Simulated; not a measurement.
Theory: DFT PBE, scalar-relativistic, plane waves, PAW. All cells share a 420 eV cutoff and Γ-centred k meshes spaced about 0.3 Å⁻¹ or finer (0.25 for metals, 2π included). No spin polarisation in the final relaxations.

Temperature and zero-point effects are left out. All come from trial cells, and lower structures may exist.

Task: Which of these relaxed structures of NaAl2O3 is the lowest in energy?
A.

```xyz
12
Lattice="2.5293 -4.3806 0.0000 2.5293 4.3806 0.0000 -1.6998 0.0000 5.6528" Properties=species:S:1:pos:R:3 pbc="T T T"
Na    2.5293    2.9211    0.0000
Na    2.5293   -2.9211    0.0000
Al   -0.8499    0.0000    2.8264
Al    1.6794    1.4584    2.8264
Al    1.6794   -1.4584    2.8264
Al    2.5293    0.0000    0.0000
O     3.3670    1.4641    1.8261
O    -0.0083    1.4641    3.8267
O     3.3670   -1.4641    1.8261
O    -0.0083   -1.4641    3.8267
O     0.8318    0.0000    1.8297
O     2.5269    0.0000    3.8231
```

B.

```xyz
12
Lattice="4.8757 -2.9164 0.0000 4.8757 2.9164 0.0000 0.0000 0.0000 5.0554" Properties=species:S:1:pos:R:3 pbc="T T T"
Na    4.8757   -1.9276    4.9651
Na    4.8757    1.9276    2.4374
Al    3.3107    0.8602    5.0332
Al    3.3107   -0.8602    2.5054
Al    6.4408    0.8602    5.0332
Al    6.4408   -0.8602    2.5054
O     7.1046   -0.7379    4.2341
O     2.6468   -0.7379    4.2341
O     4.8757    1.7128    0.0505
O     7.1046    0.7379    1.7064
O     2.6468    0.7379    1.7064
O     4.8757   -1.7128    2.5782
```

C.

```xyz
6
Lattice="2.9290 0.0000 0.0000 -1.4645 2.5366 0.0000 0.0000 0.0000 11.8265" Properties=species:S:1:pos:R:3 pbc="T T T"
Na    0.0000    0.0000    0.0000
Al    0.0000    1.6910    7.2844
Al    1.4645    0.8455    4.5421
O     0.0000    0.0000    5.9132
O     0.0000    1.6910    3.8646
O     1.4645    0.8455    7.9619
```

Result: B. It has space group Cmc2_1 (No. 36); the next, C, with space group P-3m1 (No. 164), lies 74 meV/atom higher. Counting O atoms around Al and Na (those within 1.25 times the shortest such distance or 1.15 times the sum of covalent radii, 1.27 where that leaves under three; a plus sign parts nearer from farther groups; the shortest distance is added where it exceeds 1.18 times the sum of covalent radii), the lowest has Na 1+1+3, Al 4 and the next has Na 6+6 from 4.2 Å, Al 3+3.

For metals, differences of a few meV/atom aren't resolved. No dispersion correction is applied, so the spacing and binding between layers, chains or molecules are poorly described (P-3m1), and this can change margins and order among such cells. In P-3m1 an odd number of electrons in the primitive cell allows no gap without spin; a larger cell or a magnetic state could open one. With atoms moved at random, P-3m1 (by 112 meV/atom) fell into a lower structure; C2/m went lower on a coarse mesh, which no converged run confirmed. Without a clear test, and held by symmetry: Cmc2_1.

Some candidate types were left out of the draw beforehand, so a known form may be missing.

Cost: 6 of the runs behind this (inputs of 6 to 12 atoms; 1 unconverged or failed) lasted 19 s to 5.2 min of wall time each (median 29 s), on one thread of Intel Xeon 6975P-C (Granite Rapids). Launch command: `dft run input.yaml --threads 1 --pin off --max-ram 2560MiB --backend cpu --events-out ev --progress --plain --runs-dir out`. The hosts were shared with other jobs. The program was a development build.
